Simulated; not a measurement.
input.yaml

```yaml
crystal:
  lattice:
    - [0.0, 2.473862109, 2.473862109]
    - [2.473862109, 0.0, 2.473862109]
    - [2.473862109, 2.473862109, 0.0]
  atoms:
    - { symbol: Mn, position: [0.125, 0.125, 0.125] }
    - { symbol: Mn, position: [0.875, 0.875, 0.875] }
hamiltonian:
  xc: pbesol
  pseudopotentials:
    kind: paw
    paw:
      Mn: "pseudopotentials/Mn.paw"
basis:
  ecutwfc: 420
  fft_grid_basis: typed
kpoints:
  mp_grid: { grid: [13, 13, 13], shift: [0, 0, 0] }
magnetization:
  spin_polarized: false
scf:
  occupations: { method: fermi_dirac, width: 0.1 }
  lower_state_search: "off"
output:
  stress: true
```

Output

```
Warning: the record states the generating functional pbe (its physics header spells it `PBE`), which answers neither for hamiltonian.xc's functional nor for the pbesol family's — results may be inconsistent (PPs are generated against a specific XC)
Engine: dft, aarch64-unknown-linux-gnu
Pseudopotentials: kind: paw
Pseudopotential: Mn, paw, valence charge 15, recommended cutoff 420 eV (normal) 
Functional definition: PBEsol
  exchange = pbesol_x
  correlation = pbesol_c
Crystal: 2 atoms, lattice volume = 30.280 Å³
Basis set: ecut = 420 eV, 609 PW (Γ)
Bands: 19, of which v1, the nominal top of the filled ones, is band 15 counted from 1 (14 counted from 0)
Symmetry: 48 space group operations
Space group: Fd-3m (ITA 227), of the structure as read, at distance tolerance 3.1e-5 Å
k-points: 84 of 2197
Non-local potential: Mn, projectors of the file, l = 0: 3, l = 1: 2, l = 2: 3, l = 3: 1
PAW form: soft (Blöchl's): semilocal exchange-correlation on the pseudo side does not see the compensation charge
PAW frozen core: Mn, regenerated for the run's functional, and the local potential with it (the file was generated under x = pbe(κ = 0.804, μ = 0.2195149727645171), c = pbe(β = 0.06672455060314922))
PAW one-centre angular grid: Mn, 590 points (default); XC on 64 Gauss nodes
Initial density: superposition of atomic densities (neutral atoms: chi_scale 0, normalization atom), corrected by the library's trained network
Initial wavefunctions: pseudopotential atomic-orbital guess
Functional: x = pbesol(κ = 0.804, μ = 0.12345679012345678), c = pbesol(β = 0.046)
SCF iter   1: F=—  HF=-7734.578667 eV  |F-HF|=—  |Δ(HF+E_count)|=         —  Δρ=1.19e-2  dr2=2.31e-2  ethr=1.77e-3  ⟨swp⟩=3.1  Hψ=5952  notcnv=0
SCF iter   2: F=—  HF=-7734.574838 eV  |F-HF|=—  |Δ(HF+E_count)|=   3.83e-3  Δρ=3.28e-3  dr2=1.69e-3  ethr=7.72e-5  ⟨swp⟩=2.2  Hψ=3304  notcnv=0
SCF iter   3: F=—  HF=-7734.575133 eV  |F-HF|=—  |Δ(HF+E_count)|=   2.95e-4  Δρ=1.59e-3  dr2=5.08e-4  ethr=5.64e-6  ⟨swp⟩=1.2  Hψ=1616  notcnv=0
SCF iter   4: F=—  HF=-7734.575299 eV  |F-HF|=—  |Δ(HF+E_count)|=   1.66e-4  Δρ=3.90e-4  dr2=3.22e-5  ethr=1.69e-6  ⟨swp⟩=2.1  Hψ=2150  notcnv=0
SCF iter   5: F=—  HF=-7734.575304 eV  |F-HF|=—  |Δ(HF+E_count)|=   4.40e-6  Δρ=8.09e-5  dr2=2.07e-6  ethr=1.07e-7  ⟨swp⟩=2.6  Hψ=2701  notcnv=0
SCF iter   6: F=—  HF=-7734.575303 eV  |F-HF|=—  |Δ(HF+E_count)|=   2.17e-7  Δρ=3.02e-5  dr2=3.16e-7  ethr=6.91e-9  ⟨swp⟩=2.2  Hψ=2069  notcnv=0
SCF iter   7: F=-7734.575303 eV  HF=-7734.575303 eV  |F-HF|=6.58e-10  |Δ(HF+E_count)|=   7.41e-8  Δρ=6.35e-6  dr2=5.87e-9  ethr=3.33e-10  ⟨swp⟩=4.1  Hψ=5791  notcnv=0
SCF 1 converged in 7 iterations: F = -7734.575303 eV  dr2 = 5.87e-9
SCF converged after 7 iterations
Free energy (F): -7734.575303 eV
Harris-Foulkes:  -7734.575303 eV  (|F-HF|=6.58e-10)
Internal energy: -7734.510148 eV  (E = F + TS)
E sigma→0 (E₀):  -7734.542726 eV
Entropy (-TS):   -0.065155 eV (-32.578 meV/atom)
Fermi energy:    12.871548 eV
--- Per-component energies (eV) ---
  E_band       = -520.450660
  E_kinetic    = 618.559724
  E_local      = -4351.626061  (includes V_loc(G=0)·N_el)
  E_nonlocal   = 484.648395
  E_hartree    = 1807.416758
  E_xc         = -226.714803
  E_vxc        = -291.532661  (∫ρ·V_xc dr)
  E_paw        = -2539.694320  (= ΣΔE_a)
  E_vpaw       = -595.328313  (= ΣTr[D̂ρ^β])
  E_aug_tail   = -0.000020  (compensation charges beyond the density's cutoff)
  E_ewald      = -3527.439122
  E_core_change = 0.339301  (= ΣΔE_core)
  E_smearing   = -0.065155  (= −TS)
  E_closure    = 0.000000  (closes the sum)
  Σ components = -7734.575303   (vs F -7734.575303, Δ=0.00e0)
--- Stress (GPa, compression-positive) ---
       -5.834994       0.000000       0.000000
        0.000000      -5.834994      -0.000000
       -0.000000       0.000000      -5.834994
  P = ⅓ Tr σ = -5.8350 GPa (-58.350 kbar)
```

The PBEsol equation of state behind this (2 atoms in its input) took 1.3 s of wall time on 2 threads (processor not recorded). The program was a development build.
